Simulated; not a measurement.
Theory: DFT PBE, scalar-relativistic, plane waves, PAW. All cells share a 420 eV cutoff and Γ-centred k meshes spaced at most about 0.3 Å⁻¹ (about 0.25 or finer for metals, 2π included). Collinear spin in cells that started with moments and kept them past the coarse steps, no spin elsewhere.

These are static total energies at zero pressure.

Compare these two cells of TiAlF2, each relaxed at this level.

1. (no spin)

```xyz
4
Lattice="3.8668 0.0000 0.0000 0.0000 3.8668 0.0000 0.0000 0.0000 5.8318" Properties=species:S:1:pos:R:3 pbc="T T T"
Ti    0.0000    0.0000    2.9159
Al    0.0000    0.0000    0.0000
F     1.9334    0.0000    2.9159
F     0.0000    1.9334    2.9159
```

2. (site moments Ti 0.8 μB)

```xyz
4
Lattice="3.7274 0.0000 0.0000 0.0000 3.7274 0.0000 0.0000 0.0000 5.7924" Properties=species:S:1:pos:R:3 pbc="T T T"
Ti    1.8637    1.8637    2.8962
Al    0.0000    0.0000    0.0000
F     0.0000    1.8637    2.3181
F     1.8637    0.0000    3.4742
```

Question: Which would you expect to be lower, and how large is the difference?

Answer: Cell 1 is lower, by 137 meV/atom. Cell 1 has space group P4/mmm (No. 123), 21.8 Å³/atom and no gap on its mesh; cell 2 has space group P-4m2 (No. 115), 20.1 Å³/atom and no gap. Counting F atoms around Al and Ti (those within 1.25 times the shortest such distance or 1.15 times the sum of covalent radii, 1.27 where that leaves under three; the shortest distance is added where it exceeds 1.18 times the sum of covalent radii), cell 1 has Ti 4, Al 8 from 3.5 Å and cell 2 has Ti 4, Al 4 from 3.0 Å. Their magnetic states differ too. In cell 1, around Ti lie 4 F at 1.93 Å and 2 Al at 2.92 Å; Al is surrounded by 2 Ti at 2.92 Å; F has 2 Ti at 1.93 Å. In cell 2, Ti has 4 F at 1.95 Å; Al is surrounded by 4 F at 2.97 Å (long against covalent radii, as for large ions); around F lie 2 Ti at 1.95 Å, 4 F at 2.88 Å and 2 Al at 2.97 Å. Both come from invented guesses. A third cell relaxed alike, in P4mm, lies 168 meV/atom below the lower of the two.

Weakly bound directions are ill-defined at this level, which has no dispersion term (P-4m2), and this can change margins and order among such cells. In such compounds of Ti a zero gap at this level may well be an artefact, since no Hubbard U is applied. In P4/mmm an odd number of electrons in the primitive cell allows no gap without spin; a larger cell or a magnetic state could open one. The magnetic state reached may not be the lowest. Cells relaxed within their symmetry can be saddle points. Some candidate types were left out of the draw beforehand, so a known form may be missing.

Time and hardware: 3 of the runs behind this (PBE cell relaxation; inputs of 4 atoms) needed 28 s to 7.6 min of wall time each, on one thread of Intel Xeon Platinum 8581C (Emerald Rapids). Launch command: `dft run input.yaml --threads 1 --pin off --max-ram 2560MiB --backend cpu --events-out ev --progress --plain --runs-dir out`. The hosts were shared with other jobs. The program was a development build.
